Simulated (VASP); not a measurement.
**CsRe in VASP: the effect of target pressure**

The system is CsRe.

```
CELL_PARAMETERS angstrom
0.00000 3.42230 3.42230
3.42230 0.00000 3.42230
3.42230 3.42230 0.00000
ATOMIC_POSITIONS crystal
Cs 0.25000 0.25000 0.25000
Re 0.50000 0.50000 0.50000
```

The cell was built by a generator and needn't be a form met in nature.

Alike in all runs:

| Property | Result |
| --- | --- |
| Program | VASP 6.6.1 |
| Task | relaxation of cell and atoms |
| Functional | PBEsol |
| Potentials or basis | VASP PAW PBE potentials, release 64 (Cs_sv, Re) |
| Cutoff | 600 eV |
| k mesh | 7 × 7 × 7 |
| Occupations | fermi-dirac, width 0.05 eV |
| Spin | no spin polarisation |

Each run relaxes the cell or the atoms first.

| target pressure | target pressure | relaxed volume (Å³/atom) |
| --- | --- | --- |
| 0 GPa | - | 30.22 |
| 2 GPa | 2 GPa | ? |
| 5 GPa | 5 GPa | 27.20 |
| 10 GPa | 10 GPa | 25.75 |
| 20 GPa | 20 GPa | 23.99 |
| 30 GPa | 30 GPa | 22.67 |

What does the run with target pressure 2 GPa give?

Relaxed volume 28.63 Å³/atom.

Worked out: A parabola through the other rows of the relaxed volume, of slope -0.447 Å³/atom per GPa there, gives 28.95 Å³/atom, against the run's 28.63.

Caveats: the volume moved by over 15 % at a fixed basis, so the end points are rough; the PAW data sets were made with another functional, which shifts forces and pressure a little; the cell is relaxed towards a set pressure, so the enthalpy falls and the energy may rise (some runs).

Timing: 6 timed runs behind this (PBEsol cell relaxation; inputs of 2 atoms) needed 2.9 to 11 min of wall time each (median 5.5 min), on one MPI rank of Intel Xeon Platinum 8488C (Sapphire Rapids). Launch command: `mpirun -np 1 vasp_std > vasp.out`. The hosts were shared with other jobs.
